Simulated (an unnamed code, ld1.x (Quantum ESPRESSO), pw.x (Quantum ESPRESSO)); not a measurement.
**Nb: does the PAW potential hold in the solid?**

Nb, PAW, made with ld1.x (Quantum ESPRESSO) 7.5 (LDA (PW92), scalar-relativistic). Core [Ar] 3d10, reference 4s2 4p6 4d4 5s0.5 5p0 (charge +0.5). Waves: 4s (bound): rcut 1.50, rcutus 1.80 bohr; 5s (bound): rcut 1.50, rcutus 1.80 bohr; 4p (bound): rcut 2.00, rcutus 2.75 bohr; 5p (bound, empty): rcut 2.00, rcutus 2.75 bohr; 4d (bound): rcut 2.15, rcutus 2.40 bohr; 4d channel at 4.3 Ry: rcut 2.15, rcutus 2.40 bohr. Local part: all-electron potential smoothed inside 1.55 bohr (lloc = -1). Core correction: Bessel-smoothed model core inside 1.35 bohr. Augmentation charge: BESSEL, radius 1.05 bohr.

Atomic tests: cutoffs needed: 18 Ry and 30 Ry (the cutoffs (Ry, on a coarse ladder) from which the occupation-weighted sum of valence levels, in a spherical-Bessel basis at the reference potential, stays within 10 and 1 mRy of its value at 400 Ry); ghost test: no extra level below or beside the all-electron valence levels (s, p, d, f tested) (spherical-Bessel basis up to 400 Ry, 20 bohr box); largest excitation error: -25 meV (all-electron minus pseudo) for 4s2 4p6 4d1 5s0 5p0, out of 7 test configurations.

Crystal test: fcc Nb in pw.x 7.5, no spin, 14³ k-points, Fermi–Dirac smearing 0.01 Ry, cutoffs 40/320 Ry. The reference is all-electron LAPW (unnamed code) with the same functional, mesh and smearing; V0 and B0 come from Birch–Murnaghan fits to the pressures at five volumes. Errors are pseudo minus all-electron; Δ is the rms difference of the E(V) curves that follow from these fits, minima aligned, over ±6 % about the mean V0. Mesh and smearing are coarse, so the numbers serve the comparison and aren't converged zero-temperature values; the lattice is a test structure that the element need not adopt.

All-electron: a0 = 4.141 Å (V0 = 17.75 Å³/atom), B0 = 181.7 GPa.

Q: How far does the potential miss the all-electron equation of state?

A: mean pressure error (GPa): -1.10; a0 (Å): 4.133; a0 error (%): -0.20; B0 error (%): +0.1; Δ (meV/atom): 4.2.

```csv
V (Å³/atom),P all-electron (GPa),P pseudo (GPa)
16.812,10.89,9.57
17.255,5.41,4.21
17.697,0.54,-0.52
18.139,-3.80,-4.80
18.582,-7.66,-8.59
```

Q: At the middle volume, how do free energy and pressure move when the wave cutoff is lowered (ecutrho held at 320 Ry)?

A:

```csv
cutoff (Ry),shift of F (meV/atom),shift of P (GPa)
18,+93.2,-3.23
24,+27.4,-0.61
32,+3.9,-0.12
```

The run at the middle volume (104 k-points, 13 iterations) took about 15 s on one core of a shared host (Neoverse-V2, 96 threads, 742 GiB, load 54).
